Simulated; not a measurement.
The cell is built from the fluorite type as a first guess.

Na2Se: DFT, PBE, PAW with the program's default frozen-core files, scalar-relativistic.

The relaxation starts from this cell:

```
CELL_PARAMETERS angstrom
0.00000 3.17659 3.17659
3.17659 0.00000 3.17659
3.17659 3.17659 0.00000
ATOMIC_POSITIONS crystal
Se 0.00000 0.00000 0.00000
Na 0.25000 0.25000 0.25000
Na 0.75000 0.75000 0.75000
```

Output:

```
Engine: dft
Pseudopotentials: kind: paw
Pseudopotential: Se, paw, valence charge 16, recommended cutoff 420 eV (normal)
Pseudopotential: Na, paw, valence charge 9, recommended cutoff 420 eV (normal)
Functional definition: PBE
  parameter kappa = 0.804
  parameter beta = 0.06672455060314922
  exchange = pbe_x(kappa = kappa, mu = beta*pi^2/3)
  correlation = pbe_c(beta = beta)
Crystal: 3 atoms, lattice volume = 64.108 Å³
Basis set: ecut = 420 eV, 1243 PW (Γ), exchange–correlation on 64×64×64 points (8 copies of the dense FFT grid, shifted against one another)
Bands: 21, of which v1, the nominal top of the filled ones, is band 17 counted from 1 (16 counted from 0)
Symmetry: 48 space group operations
Space group: Fm-3m (ITA 225), of the structure as read, at distance tolerance 4.0e-5 Å
k-points: 56 of 1331
Non-local potential: Se, projectors of the file, l = 0: 2, l = 1: 2, l = 2: 3, l = 3: 1
Non-local potential: Na, projectors of the file, l = 0: 3, l = 1: 2, l = 2: 1
PAW form: soft (Blöchl's): semilocal exchange-correlation on the pseudo side does not see the compensation charge
PAW one-centre angular grid: Se, 590 points (default); XC on 64 Gauss nodes
PAW one-centre angular grid: Na, 110 points (default); XC on 64 Gauss nodes
Initial density: superposition of atomic densities (neutral atoms: chi_scale 0, normalization atom), corrected by the library's trained network
Initial wavefunctions: pseudopotential atomic-orbital guess
Functional: x = pbe(κ = 0.804, μ = 0.2195149727645171), c = pbe(β = 0.06672455060314922)
SCF iter   1: F=—  HF=-8444.769670 eV  |F-HF|=—  |Δ(HF+E_count)|=         —  Δρ=6.55e-4  dr2=3.44e-4  ethr=1.77e-3  ⟨swp⟩=5.9  Hψ=5120  notcnv=0
preconditioner: auto → none  [insulator: Δε(μ)=2.687 eV  Ē_g=10.101 eV  σ=0.050 eV  W_gap=1.00  n_scr=14 (ndim 8)  ℏωp=13.1 eV  f_vac=0.136  D(μ)=0.00/eV (n_scr^D=0)  ε∞_Penn≈2.7]
SCF iter   2: F=—  HF=-8444.768538 eV  |F-HF|=—  |Δ(HF+E_count)|=   1.13e-3  Δρ=7.02e-4  dr2=7.30e-4  ethr=1.01e-6  ⟨swp⟩=2.5  Hψ=2630  notcnv=0
SCF iter   3: F=—  HF=-8444.768347 eV  |F-HF|=—  |Δ(HF+E_count)|=   1.91e-4  Δρ=2.64e-4  dr2=6.33e-5  ethr=1.01e-6  ⟨swp⟩=2.0  Hψ=1400  notcnv=0
SCF iter   4: F=—  HF=-8444.768269 eV  |F-HF|=—  |Δ(HF+E_count)|=   7.77e-5  Δρ=1.17e-4  dr2=6.29e-6  ethr=1.86e-7  ⟨swp⟩=2.6  Hψ=1648  notcnv=0
SCF iter   5: F=—  HF=-8444.768270 eV  |F-HF|=—  |Δ(HF+E_count)|=   9.09e-7  Δρ=4.80e-5  dr2=1.82e-6  ethr=1.85e-8  ⟨swp⟩=1.9  Hψ=1258  notcnv=0
SCF iter   6: F=—  HF=-8444.768270 eV  |F-HF|=—  |Δ(HF+E_count)|=   5.42e-7  Δρ=1.09e-5  dr2=1.35e-7  ethr=5.36e-9  ⟨swp⟩=2.0  Hψ=1422  notcnv=0
SCF iter   7: F=-8444.768269 eV  HF=-8444.768269 eV  |F-HF|=8.82e-10  |Δ(HF+E_count)|=   5.53e-8  Δρ=9.33e-7  dr2=9.72e-10  ethr=2.94e-10  ⟨swp⟩=4.0  Hψ=3735  notcnv=0
SCF 1 converged in 7 iterations: F = -8444.768269 eV  dr2 = 9.72e-10
  greatest PAW one-centre occupation: 1.000 electrons in one spin orbital (limit 2), on the Se atom at site 0 (counted from 0), in its partial waves of l = 2
relax step   1: F+E_penalty+E_count = -8444.76826947 eV  Δ(F+E_penalty+E_count) = +0.000e0 eV  max|allowed force component| = 1.388e-17 eV/Å  Δτ_max = 0.0000 Å  P = +8.733 GPa  Ω = 64.108 Å³  (7 SCF iters, dr2 threshold 1.00e-7 eV, accepted)
Crystal: 3 atoms, lattice volume = 73.948 Å³
Basis set: ecut = 420 eV, 1459 PW (Γ), exchange–correlation on 64×64×64 points (8 copies of the dense FFT grid, shifted against one another)
Initial density: handed on by an earlier stage of this run
Initial wavefunctions: those handed on with the density
iter 1 solved again at ethr=7.22e-5 eV; its pass at ethr=3.10e-3 eV (dr2=2.45e-2 eV) is discarded
SCF iter   1: F=—  HF=-8445.092351 eV  |F-HF|=—  |Δ(HF+E_count)|=         —  Δρ=5.40e-3  dr2=2.45e-2  ethr=7.22e-5  ⟨swp⟩=2.0  Hψ=7848  notcnv=0
preconditioner: auto → none  [insulator: Δε(μ)=2.404 eV  Ē_g=9.616 eV  σ=0.050 eV  W_gap=1.00  n_scr=14 (ndim 8)  ℏωp=12.2 eV  f_vac=0.182  D(μ)=0.00/eV (n_scr^D=0)  ε∞_Penn≈2.6]
SCF iter   2: F=—  HF=-8445.085374 eV  |F-HF|=—  |Δ(HF+E_count)|=   6.98e-3  Δρ=1.85e-3  dr2=2.98e-3  ethr=7.20e-5  ⟨swp⟩=3.0  Hψ=2081  notcnv=0
SCF iter   3: F=—  HF=-8445.085984 eV  |F-HF|=—  |Δ(HF+E_count)|=   6.11e-4  Δρ=9.74e-4  dr2=6.46e-4  ethr=8.75e-6  ⟨swp⟩=2.0  Hψ=2100  notcnv=0
SCF iter   4: F=—  HF=-8445.086407 eV  |F-HF|=—  |Δ(HF+E_count)|=   4.23e-4  Δρ=1.48e-4  dr2=3.81e-5  ethr=1.90e-6  ⟨swp⟩=2.0  Hψ=2171  notcnv=0
SCF iter   5: F=—  HF=-8445.086301 eV  |F-HF|=—  |Δ(HF+E_count)|=   1.06e-4  Δρ=4.59e-5  dr2=1.00e-6  ethr=1.12e-7  ⟨swp⟩=2.0  Hψ=2023  notcnv=0
SCF iter   6: F=-8445.086303 eV  HF=-8445.086303 eV  |F-HF|=8.74e-8  |Δ(HF+E_count)|=   2.54e-6  Δρ=1.26e-5  dr2=1.06e-7  ethr=8.82e-10  ⟨swp⟩=5.0  Hψ=4857  notcnv=0
SCF 2 converged in 6 iterations: F = -8445.086303 eV  dr2 = 1.06e-7
relax step   2: F+E_penalty+E_count = -8445.08630333 eV  Δ(F+E_penalty+E_count) = -3.180e-1 eV  max|allowed force component| = 4.626e-17 eV/Å  Δτ_max = 0.0000 Å  P = +2.344 GPa  Ω = 73.948 Å³  energy of the carried Pulay correction = -3.735e-4 eV  (6 SCF iters, dr2 threshold 3.00e-7 eV, accepted)
Crystal: 3 atoms, lattice volume = 78.353 Å³
Basis set: ecut = 420 eV, 1471 PW (Γ), exchange–correlation on 64×64×64 points (8 copies of the dense FFT grid, shifted against one another)
iter 1 solved again at ethr=1.53e-5 eV; its pass at ethr=3.10e-3 eV (dr2=5.22e-3 eV) is discarded
SCF iter   1: F=—  HF=-8445.126824 eV  |F-HF|=—  |Δ(HF+E_count)|=         —  Δρ=2.27e-3  dr2=5.24e-3  ethr=1.53e-5  ⟨swp⟩=1.9  Hψ=7622  notcnv=0
preconditioner: auto → none  [insulator: Δε(μ)=2.150 eV  Ē_g=9.319 eV  σ=0.050 eV  W_gap=1.00  n_scr=14 (ndim 8)  ℏωp=11.9 eV  f_vac=0.184  D(μ)=0.00/eV (n_scr^D=0)  ε∞_Penn≈2.6]
SCF iter   2: F=—  HF=-8445.125156 eV  |F-HF|=—  |Δ(HF+E_count)|=   1.67e-3  Δρ=7.27e-4  dr2=5.66e-4  ethr=1.53e-5  ⟨swp⟩=2.0  Hψ=1958  notcnv=0
SCF iter   3: F=—  HF=-8445.125196 eV  |F-HF|=—  |Δ(HF+E_count)|=   3.97e-5  Δρ=3.90e-4  dr2=1.20e-4  ethr=1.67e-6  ⟨swp⟩=2.0  Hψ=2016  notcnv=0
SCF iter   4: F=—  HF=-8445.125139 eV  |F-HF|=—  |Δ(HF+E_count)|=   5.63e-5  Δρ=1.00e-4  dr2=1.43e-5  ethr=3.52e-7  ⟨swp⟩=2.0  Hψ=1992  notcnv=0
SCF iter   5: F=-8445.125147 eV  HF=-8445.125146 eV  |F-HF|=3.87e-7  |Δ(HF+E_count)|=   6.84e-6  Δρ=1.56e-5  dr2=2.55e-7  ethr=8.82e-10  ⟨swp⟩=3.8  Hψ=5429  notcnv=0
SCF 3 converged in 5 iterations: F = -8445.125147 eV  dr2 = 2.55e-7
relax step   3: F+E_penalty+E_count = -8445.12514654 eV  Δ(F+E_penalty+E_count) = -3.884e-2 eV  max|allowed force component| = 1.542e-17 eV/Å  Δτ_max = 0.0000 Å  P = +0.571 GPa  Ω = 78.353 Å³  energy of the carried Pulay correction = -5.241e-4 eV  (5 SCF iters, dr2 threshold 3.00e-7 eV, accepted)
Crystal: 3 atoms, lattice volume = 79.884 Å³
iter 1 solved again at ethr=1.80e-6 eV; its pass at ethr=3.10e-3 eV (dr2=6.10e-4 eV) is discarded
SCF iter   1: F=—  HF=-8445.128363 eV  |F-HF|=—  |Δ(HF+E_count)|=         —  Δρ=7.77e-4  dr2=6.46e-4  ethr=1.80e-6  ⟨swp⟩=2.6  Hψ=7225  notcnv=0
preconditioner: auto → none  [insulator: Δε(μ)=2.052 eV  Ē_g=9.207 eV  σ=0.050 eV  W_gap=1.00  n_scr=14 (ndim 8)  ℏωp=11.8 eV  f_vac=0.182  D(μ)=0.00/eV (n_scr^D=0)  ε∞_Penn≈2.6]
SCF iter   2: F=—  HF=-8445.128158 eV  |F-HF|=—  |Δ(HF+E_count)|=   2.05e-4  Δρ=2.41e-4  dr2=6.83e-5  ethr=1.80e-6  ⟨swp⟩=2.0  Hψ=1726  notcnv=0
SCF iter   3: F=—  HF=-8445.128041 eV  |F-HF|=—  |Δ(HF+E_count)|=   1.16e-4  Δρ=1.30e-4  dr2=1.42e-5  ethr=2.01e-7  ⟨swp⟩=2.0  Hψ=2020  notcnv=0
SCF iter   4: F=—  HF=-8445.128050 eV  |F-HF|=—  |Δ(HF+E_count)|=   9.04e-6  Δρ=3.08e-5  dr2=1.54e-6  ethr=4.19e-8  ⟨swp⟩=3.0  Hψ=2053  notcnv=0
SCF iter   5: F=-8445.128051 eV  HF=-8445.128051 eV  |F-HF|=5.29e-8  |Δ(HF+E_count)|=   8.95e-7  Δρ=5.35e-6  dr2=2.58e-8  ethr=8.82e-10  ⟨swp⟩=5.0  Hψ=4759  notcnv=0
SCF 4 converged in 5 iterations: F = -8445.128051 eV  dr2 = 2.58e-8
relax step   4: F+E_penalty+E_count = -8445.12805133 eV  Δ(F+E_penalty+E_count) = -2.905e-3 eV  max|allowed force component| = 3.624e-17 eV/Å  Δτ_max = 0.0000 Å  P = +0.054 GPa  Ω = 79.884 Å³  energy of the carried Pulay correction = -5.743e-4 eV  (5 SCF iters, dr2 threshold 3.00e-7 eV, accepted)
Crystal: 3 atoms, lattice volume = 80.049 Å³
iter 1 solved again at ethr=2.31e-8 eV; its pass at ethr=3.10e-3 eV (dr2=7.86e-6 eV) is discarded
SCF iter   1: F=—  HF=-8445.128200 eV  |F-HF|=—  |Δ(HF+E_count)|=         —  Δρ=8.60e-5  dr2=7.96e-6  ethr=2.31e-8  ⟨swp⟩=3.1  Hψ=6685  notcnv=0
preconditioner: auto → none  [insulator: Δε(μ)=2.025 eV  Ē_g=9.183 eV  σ=0.050 eV  W_gap=1.00  n_scr=14 (ndim 8)  ℏωp=11.7 eV  f_vac=0.182  D(μ)=0.00/eV (n_scr^D=0)  ε∞_Penn≈2.6]
SCF iter   2: F=—  HF=-8445.128078 eV  |F-HF|=—  |Δ(HF+E_count)|=   1.22e-4  Δρ=2.68e-5  dr2=9.24e-7  ethr=2.31e-8  ⟨swp⟩=2.0  Hψ=1736  notcnv=0
SCF iter   3: F=—  HF=-8445.128075 eV  |F-HF|=—  |Δ(HF+E_count)|=   3.40e-6  Δρ=1.43e-5  dr2=1.88e-7  ethr=2.72e-9  ⟨swp⟩=2.0  Hψ=2016  notcnv=0
SCF iter   4: F=—  HF=-8445.128075 eV  |F-HF|=—  |Δ(HF+E_count)|=   1.57e-7  Δρ=3.07e-6  dr2=1.66e-8  ethr=5.52e-10  ⟨swp⟩=2.1  Hψ=1424  notcnv=0
SCF iter   5: F=-8445.128075 eV  HF=-8445.128075 eV  |F-HF|=6.80e-10  |Δ(HF+E_count)|=   1.37e-8  Δρ=7.10e-7  dr2=2.88e-10  ethr=2.17e-11  ⟨swp⟩=4.9  Hψ=4393  notcnv=0
SCF 5 converged in 5 iterations: F = -8445.128075 eV  dr2 = 2.88e-10
relax step   5: F+E_penalty+E_count = -8445.12807471 eV  Δ(F+E_penalty+E_count) = -2.338e-5 eV  max|allowed force component| = 2.776e-17 eV/Å  Δτ_max = 0.0000 Å  P = +0.001 GPa  Ω = 80.049 Å³  energy of the carried Pulay correction = -5.797e-4 eV  (5 SCF iters, dr2 threshold 7.39e-9 eV, accepted)
Basis set: ecut = 420 eV, 1471 PW (Γ), exchange–correlation on 72×72×72 points (8 copies of the dense FFT grid, shifted against one another)
Initial wavefunctions: pseudopotential atomic-orbital guess (no wavefunctions were taken with the density)
iter 1 solved again at ethr=2.60e-6 eV; its pass at ethr=3.10e-3 eV (dr2=8.84e-4 eV) is discarded
SCF iter   1: F=—  HF=-8445.103530 eV  |F-HF|=—  |Δ(HF+E_count)|=         —  Δρ=1.19e-3  dr2=8.70e-5  ethr=2.60e-6  ⟨swp⟩=2.0  Hψ=7428  notcnv=0
preconditioner: auto → none  [insulator: Δε(μ)=2.048 eV  Ē_g=9.197 eV  σ=0.050 eV  W_gap=1.00  n_scr=14 (ndim 8)  ℏωp=11.7 eV  f_vac=0.185  D(μ)=0.00/eV (n_scr^D=0)  ε∞_Penn≈2.6]
SCF iter   2: F=—  HF=-8445.122708 eV  |F-HF|=—  |Δ(HF+E_count)|=   1.92e-2  Δρ=6.04e-4  dr2=3.79e-5  ethr=2.56e-7  ⟨swp⟩=3.0  Hψ=2074  notcnv=0
SCF iter   3: F=—  HF=-8445.126219 eV  |F-HF|=—  |Δ(HF+E_count)|=   3.51e-3  Δρ=4.28e-4  dr2=8.90e-6  ethr=1.11e-7  ⟨swp⟩=2.0  Hψ=1400  notcnv=0
SCF iter   4: F=—  HF=-8445.130037 eV  |F-HF|=—  |Δ(HF+E_count)|=   3.82e-3  Δρ=6.29e-5  dr2=3.85e-7  ethr=2.62e-8  ⟨swp⟩=3.0  Hψ=2144  notcnv=0
SCF iter   5: F=—  HF=-8445.130117 eV  |F-HF|=—  |Δ(HF+E_count)|=   7.98e-5  Δρ=1.06e-5  dr2=3.54e-8  ethr=1.13e-9  ⟨swp⟩=2.0  Hψ=2016  notcnv=0
SCF iter   6: F=—  HF=-8445.130119 eV  |F-HF|=—  |Δ(HF+E_count)|=   1.94e-6  Δρ=2.05e-6  dr2=6.07e-9  ethr=1.04e-10  ⟨swp⟩=2.0  Hψ=2016  notcnv=0
SCF iter   7: F=—  HF=-8445.130119 eV  |F-HF|=—  |Δ(HF+E_count)|=   3.37e-8  Δρ=6.84e-7  dr2=9.56e-10  ethr=1.78e-11  ⟨swp⟩=3.0  Hψ=2016  notcnv=0
SCF iter   8: F=—  HF=-8445.130119 eV  |F-HF|=—  |Δ(HF+E_count)|=  1.15e-10  Δρ=2.35e-7  dr2=9.89e-11  ethr=2.81e-12  ⟨swp⟩=2.0  Hψ=1350  notcnv=0
SCF iter   9: F=-8445.130119 eV  HF=-8445.130119 eV  |F-HF|=3.64e-12  |Δ(HF+E_count)|=  5.46e-12  Δρ=7.31e-8  dr2=1.06e-11  ethr=1.00e-12  ⟨swp⟩=5.0  Hψ=4507  notcnv=0
SCF 6 converged in 9 iterations: F = -8445.130119 eV  dr2 = 1.06e-11
relax step   6: F+E_penalty+E_count = -8445.13011910 eV  Δ(F+E_penalty+E_count) = -2.044e-3 eV  max|allowed force component| = 3.084e-17 eV/Å  Δτ_max = 0.0000 Å  P = +0.080 GPa  Ω = 80.049 Å³  stress off target by 8.00e-2 GPa  SCF on the basis re-selected at this cell (its energy is not comparable with the rows above)  (9 SCF iters)
basis re-selected at this cell: Δ(F+E_penalty+E_count) = -2.044e-3 eV, ΔP = +0.079 GPa vs the last step (what re-selecting the basis moved, of the pressure what is left beyond the Pulay correction that the steps carried, after the strain that the cell walked since its last selection, with what the two solves' SCF thresholds leave and, on support functions, any second-order correction that the steps lacked; it is no measure of the basis error at this ecutwfc). The dense FFT grid was sized anew with the basis: this SCF ran on 36×36×36 points, the steps before it on 32×32×32, so part of this shift can come from that change (see relax.cell in the input reference). This SCF's stress stands 8.00e-2 GPa from its target on what of the cell is left free (relax.cell.stress_tol is 5.00e-2 GPa) and its largest allowed force component is 3.08e-17 eV/Å (relax.f_tol is 5.00e-3 eV/Å): not within both, so this SCF does not close the relaxation
Crystal: 3 atoms, lattice volume = 80.299 Å³
iter 1 solved again at ethr=4.88e-8 eV; its pass at ethr=3.10e-3 eV (dr2=1.66e-5 eV) is discarded
SCF iter   1: F=—  HF=-8445.130243 eV  |F-HF|=—  |Δ(HF+E_count)|=         —  Δρ=1.23e-4  dr2=1.68e-5  ethr=4.88e-8  ⟨swp⟩=2.0  Hψ=5971  notcnv=0
preconditioner: auto → none  [insulator: Δε(μ)=2.018 eV  Ē_g=9.171 eV  σ=0.050 eV  W_gap=1.00  n_scr=14 (ndim 8)  ℏωp=11.7 eV  f_vac=0.182  D(μ)=0.00/eV (n_scr^D=0)  ε∞_Penn≈2.6]
SCF iter   2: F=—  HF=-8445.130182 eV  |F-HF|=—  |Δ(HF+E_count)|=   6.10e-5  Δρ=4.08e-5  dr2=1.83e-6  ethr=4.88e-8  ⟨swp⟩=2.0  Hψ=1717  notcnv=0
SCF iter   3: F=—  HF=-8445.130178 eV  |F-HF|=—  |Δ(HF+E_count)|=   3.23e-6  Δρ=2.15e-5  dr2=3.63e-7  ethr=5.38e-9  ⟨swp⟩=2.0  Hψ=1526  notcnv=0
SCF iter   4: F=—  HF=-8445.130179 eV  |F-HF|=—  |Δ(HF+E_count)|=   1.87e-7  Δρ=4.02e-6  dr2=2.59e-8  ethr=1.07e-9  ⟨swp⟩=2.0  Hψ=1313  notcnv=0
SCF iter   5: F=-8445.130179 eV  HF=-8445.130179 eV  |F-HF|=1.14e-9  |Δ(HF+E_count)|=   1.10e-8  Δρ=7.23e-7  dr2=4.63e-10  ethr=4.71e-11  ⟨swp⟩=4.0  Hψ=3644  notcnv=0
SCF 7 converged in 5 iterations: F = -8445.130179 eV  dr2 = 4.63e-10
relax step   7: F+E_penalty+E_count = -8445.13017855 eV  Δ(F+E_penalty+E_count) = -5.945e-5 eV  max|allowed force component| = 1.619e-17 eV/Å  Δτ_max = 0.0000 Å  P = +0.005 GPa  Ω = 80.299 Å³  energy of the carried Pulay correction = -7.019e-6 eV  (5 SCF iters, dr2 threshold 1.60e-8 eV, accepted)
iter 1 solved again at ethr=1.50e-6 eV; its pass at ethr=3.10e-3 eV (dr2=5.10e-4 eV) is discarded
SCF iter   1: F=—  HF=-8445.127760 eV  |F-HF|=—  |Δ(HF+E_count)|=         —  Δρ=2.15e-4  dr2=2.98e-6  ethr=1.50e-6  ⟨swp⟩=2.1  Hψ=7447  notcnv=0
preconditioner: auto → none  [insulator: Δε(μ)=2.021 eV  Ē_g=9.172 eV  σ=0.050 eV  W_gap=1.00  n_scr=14 (ndim 8)  ℏωp=11.7 eV  f_vac=0.182  D(μ)=0.00/eV (n_scr^D=0)  ε∞_Penn≈2.6]
SCF iter   2: F=—  HF=-8445.129528 eV  |F-HF|=—  |Δ(HF+E_count)|=   1.77e-3  Δρ=1.09e-4  dr2=1.19e-6  ethr=8.77e-9  ⟨swp⟩=2.4  Hψ=1436  notcnv=0
SCF iter   3: F=—  HF=-8445.129836 eV  |F-HF|=—  |Δ(HF+E_count)|=   3.08e-4  Δρ=7.85e-5  dr2=2.95e-7  ethr=3.51e-9  ⟨swp⟩=2.0  Hψ=1400  notcnv=0
SCF iter   4: F=—  HF=-8445.130169 eV  |F-HF|=—  |Δ(HF+E_count)|=   3.33e-4  Δρ=1.69e-5  dr2=5.04e-8  ethr=8.69e-10  ⟨swp⟩=2.2  Hψ=1412  notcnv=0
SCF iter   5: F=—  HF=-8445.130184 eV  |F-HF|=—  |Δ(HF+E_count)|=   1.46e-5  Δρ=1.84e-6  dr2=1.93e-9  ethr=1.48e-10  ⟨swp⟩=2.0  Hψ=2016  notcnv=0
SCF iter   6: F=—  HF=-8445.130184 eV  |F-HF|=—  |Δ(HF+E_count)|=   1.26e-7  Δρ=4.26e-7  dr2=4.37e-10  ethr=5.68e-12  ⟨swp⟩=2.0  Hψ=2016  notcnv=0
SCF iter   7: F=-8445.130184 eV  HF=-8445.130184 eV  |F-HF|=9.09e-12  |Δ(HF+E_count)|=  5.89e-10  Δρ=9.03e-8  dr2=2.03e-11  ethr=1.00e-12  ⟨swp⟩=4.0  Hψ=5022  notcnv=0
SCF 8 converged in 7 iterations: F = -8445.130184 eV  dr2 = 2.03e-11
relax step   8: F+E_penalty+E_count = -8445.13018391 eV  Δ(F+E_penalty+E_count) = -5.367e-6 eV  max|allowed force component| = 2.467e-17 eV/Å  Δτ_max = 0.0000 Å  P = +0.005 GPa  Ω = 80.299 Å³  stress off target by 5.02e-3 GPa  SCF on the basis re-selected at this cell (its energy is not comparable with the rows above)  (7 SCF iters)
basis re-selected at this cell: Δ(F+E_penalty+E_count) = -5.367e-6 eV, ΔP = -0.000 GPa vs the last step (what re-selecting the basis moved, of the pressure what is left beyond the Pulay correction that the steps carried, after the strain that the cell walked since its last selection, with what the two solves' SCF thresholds leave and, on support functions, any second-order correction that the steps lacked; it is no measure of the basis error at this ecutwfc). This SCF's stress stands 5.02e-3 GPa from its target on what of the cell is left free (relax.cell.stress_tol is 5.00e-2 GPa) and its largest allowed force component is 2.47e-17 eV/Å (relax.f_tol is 5.00e-3 eV/Å): within both
SCF converged after 7 iterations
Free energy (F): -8445.130184 eV
Harris-Foulkes:  -8445.130184 eV  (|F-HF|=9.09e-12)
Internal energy: -8445.130184 eV  (E = F + TS)
E sigma→0 (E₀):  -8445.130184 eV
Fermi energy:    3.695188 eV
--- Per-component energies (eV) ---
  E_band       = -862.351954
  E_kinetic    = 361.380616
  E_local      = -5469.999047  (includes V_loc(G=0)·N_el)
  E_nonlocal   = -365.850641
  E_hartree    = 2336.129342
  E_xc         = -183.384440
  E_vxc        = -199.961652  (∫ρ·V_xc dr)
  E_paw        = -2437.380980  (= ΣΔE_a)
  E_vpaw       = 139.820538  (= ΣTr[D̂ρ^β])
  E_aug_tail   = -0.000640  (compensation charges beyond the density's cutoff)
  E_ewald      = -2686.024393
  E_smearing   = -0.000000  (= −TS)
  E_closure    = 0.000000  (closes the sum)
  Σ components = -8445.130184   (vs F -8445.130184, Δ=0.00e0)
--- Forces (eV/Å), atoms counted from 1 ---
  atom   1  Se     0.00000000    -0.00000000    -0.00000000
  atom   2  Na    -0.00000000    -0.00000000    -0.00000000
  atom   3  Na     0.00000000     0.00000000     0.00000000
  max |Σ_I F_I| component: 2.31e-17 eV/Å
--- Stress (GPa, compression-positive) ---
        0.005024      -0.000000      -0.000000
       -0.000000       0.005024      -0.000000
       -0.000000      -0.000000       0.005024
  P = ⅓ Tr σ = 0.0050 GPa (0.050 kbar)
--- Relaxed structure (6 steps of the walk, 6 accepted, 2 SCFs on fresh bases) ---
  F+E_penalty+E_count = -8445.13018391 eV   max|allowed force component| = 2.467e-17 eV/Å   (the final SCF, on the basis selected at the relaxed cell)
  cell:  # Å, volume = 80.2989 Å³
    - [-1.3311682472741817e-33, 3.4242059286061712, 3.4242059286061712]
    - [3.4242059286061712, -1.2802099195848085e-33, 3.4242059286061712]
    - [3.4242059286061712, 3.4242059286061712, -3.3119918213821327e-34]
  atoms:
    - { symbol: Se, position: [8.684416117588188e-34, -6.972781770328459e-34, -6.778185168007211e-34] }
    - { symbol: Na, position: [0.25, 0.25, 0.25] }
    - { symbol: Na, position: [0.7500000000000001, 0.7500000000000001, 0.7500000000000001] }
```

The run behind this (3 atoms in its input) needed 22 s of wall time on one thread (processor not recorded). The program was a development build.
